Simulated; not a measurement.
Theory: DFT PBE, scalar-relativistic, plane waves, PAW. All cells share a 420 eV cutoff and Γ-centred k meshes spaced at most about 0.3 Å⁻¹ (about 0.25 or finer for metals, 2π included). No spin polarisation.

All energies are static (0 K, no zero-point motion).

Compare these two cells of Ti₂Ge₅Ru, each relaxed at this level.

A.

```
CELL_PARAMETERS angstrom
4.09780 0.00000 0.00000
0.00000 4.09780 0.00000
0.00000 0.00000 7.95985
ATOMIC_POSITIONS crystal
Ti 0.00000 0.00000 0.10348
Ti 0.50000 0.50000 0.62323
Ge 0.50000 0.00000 0.32731
Ge 0.00000 0.50000 0.32731
Ge 0.50000 0.00000 0.85801
Ge 0.00000 0.50000 0.85801
Ge 0.00000 0.00000 0.60437
Ru 0.50000 0.50000 0.01980
```

B.

```
CELL_PARAMETERS angstrom
4.90533 0.00000 0.00000
0.00000 4.90533 0.00000
0.00000 0.00000 5.44606
ATOMIC_POSITIONS crystal
Ti 0.50000 0.50000 0.00000
Ti 0.00000 0.00000 0.50000
Ge 0.50000 0.00000 0.25697
Ge 0.00000 0.50000 0.25697
Ge 0.50000 0.00000 0.74303
Ge 0.00000 0.50000 0.74303
Ge 0.00000 0.00000 0.00000
Ru 0.50000 0.50000 0.50000
```

Task: Which form is favoured at zero pressure, and by what margin per atom?

Result: A is lower, by 38 meV/atom. A has space group P4mm (No. 99), 16.7 Å³/atom and no gap on its mesh; B has space group P4/mmm (No. 123), 16.4 Å³/atom and no gap. Counting Ge atoms around Ru and Ti (those within 1.25 times the shortest such distance or 1.15 times the sum of covalent radii, 1.27 where that leaves under three; a plus sign parts nearer from farther groups; a slash parts the counts of unlike sites), A has Ti 8/12, Ru 4 and B has Ti 10/8+4, Ru 8. Both come from invented guesses. The lowest form computed isn't among them: it has space group P4/mbm (No. 127), 16.3 Å³/atom and lies 94 meV/atom below the best shown.

Cells relaxed within their symmetry can be saddle points. Some candidate types were left out of the draw beforehand, so a known form may be missing.
